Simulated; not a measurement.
An input:

```yaml
crystal:
  lattice:
    - [2.4266360966, 0.0, 0.0]
    - [-1.2133180483, 2.1015285053, 0.0]
    - [0.0, 0.0, 7.8645784139]
  atoms:
    - { symbol: Co, position: [0.0, 0.0, 1.0], spin: 1.559 }
    - { symbol: Co, position: [0.0, 0.0, 0.5], spin: 1.559 }
    - { symbol: Co, position: [0.3333333333, 0.6666666667, 0.25], spin: 1.579 }
    - { symbol: Co, position: [0.6666666667, 0.3333333333, 0.75], spin: 1.579 }
hamiltonian:
  xc: lda
  pseudopotentials:
    kind: paw
    paw:
      Co: "pseudopotentials/Co.paw"
basis:
  ecutwfc: 420
  fft_grid_basis: typed
kpoints:
  mp_grid: { grid: [20, 20, 6], shift: [0, 0, 0] }
magnetization:
  spin_polarized: true
scf:
  occupations: { method: fermi_dirac, width: 0.05 }
output:
  write_density: true
  write_potential: true
  elf: true
  volumetric_format: npy
```

Output

```
Warning: the record states the generating functional pbe (its physics header spells it `PBE`), which answers neither for hamiltonian.xc's functional nor for the lda family's — results may be inconsistent (PPs are generated against a specific XC)
Engine: dft, aarch64-unknown-linux-gnu
Pseudopotentials: kind: paw
Pseudopotential: Co, paw, valence charge 17, recommended cutoff 420 eV (normal) 
Functional definition: SPW92
  exchange = slater_x
  correlation = pw_c
Crystal: 4 atoms, lattice volume = 40.107 Å³
Basis set: ecut = 420 eV, 753 PW (Γ)
Bands: 45, of which v1, the nominal top of the filled ones, is band 34 counted from 1 (33 counted from 0)
Symmetry: 24 space group operations
Space group: P63/mmc (ITA 194), of the structure as read, at distance tolerance 3.4e-5 Å
Magnetic group: BNS 194.263 (UNI 1493), of the structure as read, at distance tolerance 3.4e-5 Å
k-points: 176 of 2400
Non-local potential: Co, projectors of the file, l = 0: 3, l = 1: 2, l = 2: 3, l = 3: 1
PAW form: soft (Blöchl's): semilocal exchange-correlation on the pseudo side does not see the compensation charge
PAW frozen core: Co, regenerated for the run's functional, and the local potential with it (the file was generated under x = pbe(κ = 0.804, μ = 0.2195149727645171), c = pbe(β = 0.06672455060314922))
PAW one-centre angular grid: Co, 590 points (default); XC on 64 Gauss nodes
Initial density: superposition of atomic densities (chi_scale 0.1, normalization cell)
Starting moments: Σ|m| = 6.276 μB on 4 of 4 sites
Initial wavefunctions: pseudopotential atomic-orbital guess
Functional: x = slater, c = lda
SCF iter   1: F=—  HF=-20249.890774 eV  |F-HF|=—  |Δ(HF+E_count)|=         —  Δρ=1.13e-1 (↑6.50e-2 ↓1.13e-1)  dr2=6.99e0  dr2_m=2.33e-1  M=5.858 μB ∫|m|=6.008 μB  β_m=0.30  ethr=3.10e-3  ⟨swp⟩=5.7  Hψ=52726  notcnv=0  defer=17
Mixer restart at iter 1: flushing history
SCF iter   2: F=—  HF=-20247.655210 eV  |F-HF|=—  |Δ(HF+E_count)|=    2.24e0  Δρ=6.53e-2 (↑3.05e-2 ↓6.53e-2)  dr2=4.54e-1  dr2_m=8.10e-1  M=6.478 μB ∫|m|=6.691 μB  β_m=0.36  ethr=3.10e-3  ⟨swp⟩=2.4  Hψ=27875  notcnv=0  defer=983
SCF iter   3: F=—  HF=-20248.976058 eV  |F-HF|=—  |Δ(HF+E_count)|=    1.32e0  Δρ=4.02e-2 (↑4.02e-2 ↓1.88e-2)  dr2=8.02e-2  dr2_m=3.10e-1  M=6.431 μB ∫|m|=6.700 μB  β_m=0.55  ethr=6.68e-4  ⟨swp⟩=2.1  Hψ=23097  notcnv=0  defer=984
SCF iter   4: F=—  HF=-20250.464732 eV  |F-HF|=—  |Δ(HF+E_count)|=    1.49e0  Δρ=3.28e-2 (↑3.28e-2 ↓6.97e-3)  dr2=2.63e-1  dr2_m=9.82e-2  M=6.319 μB ∫|m|=6.630 μB  β_m=0.75  ethr=1.18e-4  ⟨swp⟩=2.7  Hψ=27459  notcnv=0  defer=984
SCF iter   5: F=—  HF=-20250.982143 eV  |F-HF|=—  |Δ(HF+E_count)|=   5.17e-1  Δρ=2.64e-2 (↑2.64e-2 ↓2.26e-2)  dr2=5.34e-1  dr2_m=4.96e-2  M=6.246 μB ∫|m|=6.584 μB  β_m=0.53  ethr=1.18e-4  ⟨swp⟩=2.9  Hψ=32827  notcnv=0  defer=975
SCF iter   6: F=—  HF=-20251.038441 eV  |F-HF|=—  |Δ(HF+E_count)|=   5.63e-2  Δρ=6.49e-3 (↑4.97e-3 ↓6.49e-3)  dr2=9.47e-4  dr2_m=1.12e-2  M=6.175 μB ∫|m|=6.530 μB  β_m=0.74  ethr=1.18e-4  ⟨swp⟩=2.9  Hψ=34229  notcnv=0  defer=950
SCF iter   7: F=—  HF=-20251.041658 eV  |F-HF|=—  |Δ(HF+E_count)|=   3.22e-3  Δρ=1.93e-3 (↑9.00e-4 ↓1.93e-3)  dr2=1.06e-3  dr2_m=3.21e-4  M=6.187 μB ∫|m|=6.546 μB  β_m=0.71  ethr=1.39e-6  ⟨swp⟩=2.0  Hψ=31063  notcnv=0  defer=953
SCF iter   8: F=—  HF=-20251.041947 eV  |F-HF|=—  |Δ(HF+E_count)|=   2.89e-4  Δρ=6.30e-4 (↑4.33e-4 ↓6.30e-4)  dr2=1.37e-4  dr2_m=5.24e-5  M=6.194 μB ∫|m|=6.554 μB  β_m=0.67  ethr=1.39e-6  ⟨swp⟩=2.0  Hψ=28339  notcnv=0  defer=961
SCF iter   9: F=—  HF=-20251.041942 eV  |F-HF|=—  |Δ(HF+E_count)|=   5.07e-6  Δρ=1.02e-4 (↑9.22e-5 ↓1.02e-4)  dr2=2.23e-6  dr2_m=2.87e-6  M=6.194 μB ∫|m|=6.554 μB  β_m=0.80  ethr=2.02e-7  ⟨swp⟩=2.0  Hψ=21256  notcnv=0  defer=961
SCF iter  10: F=—  HF=-20251.041942 eV  |F-HF|=—  |Δ(HF+E_count)|=   5.67e-7  Δρ=5.99e-5 (↑2.75e-5 ↓5.99e-5)  dr2=1.67e-6  dr2_m=1.39e-7  M=6.194 μB ∫|m|=6.554 μB  β_m=0.67  ethr=3.27e-9  ⟨swp⟩=2.0  Hψ=19960  notcnv=0  defer=961
SCF iter  11: F=—  HF=-20251.041942 eV  |F-HF|=—  |Δ(HF+E_count)|=   2.58e-7  Δρ=1.22e-5 (↑1.22e-5 ↓9.84e-6)  dr2=9.04e-8  dr2_m=1.33e-8  M=6.194 μB ∫|m|=6.554 μB  β_m=0.67  ethr=2.45e-9  ⟨swp⟩=2.0  Hψ=21748  notcnv=0  defer=961
SCF iter  12: F=—  HF=-20251.041942 eV  |F-HF|=—  |Δ(HF+E_count)|=   1.42e-8  Δρ=6.79e-6 (↑1.82e-6 ↓6.79e-6)  dr2=2.52e-8  dr2_m=2.49e-9  M=6.194 μB ∫|m|=6.554 μB  β_m=0.81  ethr=1.33e-10  ⟨swp⟩=2.0  Hψ=21405  notcnv=0  defer=961
SCF iter  13: F=-20251.041942 eV  HF=-20251.041942 eV  |F-HF|=8.97e-8  |Δ(HF+E_count)|=   7.45e-9  Δρ=1.28e-5 (↑3.60e-6 ↓1.28e-5)  dr2=9.95e-8  dr2_m=8.51e-9  M=6.194 μB ∫|m|=6.554 μB  ethr=3.70e-11  ⟨swp⟩=5.8  Hψ=47848  notcnv=0
SCF 1 converged in 13 iterations: F = -20251.041942 eV  dr2 = 9.95e-8
SCF converged after 13 iterations
Magnetization: 6.1940 μB (37.0970 up, 30.9030 down)
Absolute magnetization: 6.5555 μB (∫|ρ↑−ρ↓|, with the PAW one-centre terms)
Spin contamination: 0.0617 ħ² per cell (⟨S²⟩ above its minimum at these occupations)
Per-site moments (μB) at R_I (Å): [(1.5800330049643134, 0.9958760565284108), (1.580033004964313, 0.9958760565284108), (1.6000927966555099, 0.9958760565284108), (1.6000927966555094, 0.9958760565284108)]
Free energy (F): -20251.041942 eV
Harris-Foulkes:  -20251.041942 eV  (|F-HF|=8.97e-8)
Internal energy: -20251.011919 eV  (E = F + TS)
E sigma→0 (E₀):  -20251.026930 eV
Entropy (-TS):   -0.030023 eV (-7.506 meV/atom)
Fermi energy:    20.113219 eV
--- Per-component energies (eV) ---
  E_band       = -871.173982
  E_kinetic    = 1825.424102
  E_local      = -10893.166614  (includes V_loc(G=0)·N_el)
  E_nonlocal   = 1837.098186
  E_hartree    = 4570.180733
  E_xc         = -634.055900
  E_vxc        = -823.191894  (∫ρ·V_xc dr)
  E_paw        = -5810.398124  (= ΣΔE_a)
  E_vpaw       = -1957.690836  (= ΣTr[D̂ρ^β])
  E_aug_tail   = 0.000127  (compensation charges beyond the density's cutoff)
  E_ewald      = -11147.767431
  E_core_change = 1.673002  (= ΣΔE_core)
  E_smearing   = -0.030023  (= −TS)
  E_closure    = 0.000000  (closes the sum)
  Σ components = -20251.041942   (vs F -20251.041942, Δ=0.00e0)
--- Band table (eV; the first three rows and the last of 352) ---
  k-point 0 ↑: bands = ["-75.1523", "-75.1238", "-75.0919", "-75.0633", "-39.0103", "-38.8173", "-38.7557", "-38.6167", "-38.6167", "-38.5916", "-38.5916", "-38.5769", "-38.5769", "-38.5585", "-38.5517", "-38.5517", "10.5541", "12.9100", "12.9243", "14.5305", "16.9974", "17.0323", "17.2865", "17.2865", "17.3181", "17.3181", "17.4078", "17.6186", "17.6186", "17.6945", "17.6945", "18.4170", "18.4170", "18.7860", "18.7860", "19.1431", "19.1431", "19.5991", "19.5991", "19.8143", "27.1098", "35.8052", "35.8192", "42.2721", "42.8852"]
  k-point 1 ↑: bands = ["-75.1510", "-75.1271", "-75.0886", "-75.0646", "-39.0029", "-38.8519", "-38.7208", "-38.6157", "-38.6157", "-38.5953", "-38.5953", "-38.5732", "-38.5732", "-38.5662", "-38.5527", "-38.5527", "10.6288", "12.2806", "13.5296", "14.5167", "17.0303", "17.1411", "17.3014", "17.3014", "17.3351", "17.3351", "17.3849", "17.5925", "17.5925", "17.6660", "17.6660", "18.4486", "18.4486", "18.7634", "18.7634", "19.1823", "19.1823", "19.5300", "19.5737", "19.5737", "27.5328", "33.8125", "37.8619", "42.3165", "42.8490"]
  k-point 2 ↑: bands = ["-75.1472", "-75.1341", "-75.0817", "-75.0685", "-38.9811", "-38.9020", "-38.6700", "-38.6126", "-38.6126", "-38.6017", "-38.6017", "-38.5887", "-38.5668", "-38.5668", "-38.5558", "-38.5558", "10.8504", "11.6968", "14.0166", "14.4606", "17.1181", "17.3201", "17.3422", "17.3422", "17.3773", "17.3773", "17.4917", "17.5367", "17.5367", "17.5960", "17.5960", "18.5264", "18.5264", "18.7034", "18.7034", "18.8556", "19.2790", "19.2790", "19.5015", "19.5015", "28.6357", "31.9070", "39.9056", "42.4403", "42.7254"]
  k-point 175 ↓: bands = ["-73.1726", "-73.1726", "-73.1650", "-73.1650", "-37.0918", "-37.0918", "-37.0630", "-37.0630", "-37.0020", "-37.0020", "-36.9762", "-36.9762", "-36.8554", "-36.8554", "-36.8370", "-36.8370", "16.7980", "16.7980", "16.9399", "16.9399", "17.1390", "17.1390", "17.2151", "17.2151", "18.2784", "18.2784", "18.3391", "18.3391", "19.7275", "19.7275", "20.3490", "20.3490", "21.1221", "21.1221", "21.2946", "21.2946", "25.8811", "25.8811", "26.7132", "26.7132", "27.9413", "27.9413", "30.3509", "30.3509", "32.3023"]
```

The run behind this (4 atoms in its input) took 37 s of wall time on 2 threads of Arm Neoverse V1. The host was shared with other jobs. The program was a development build.
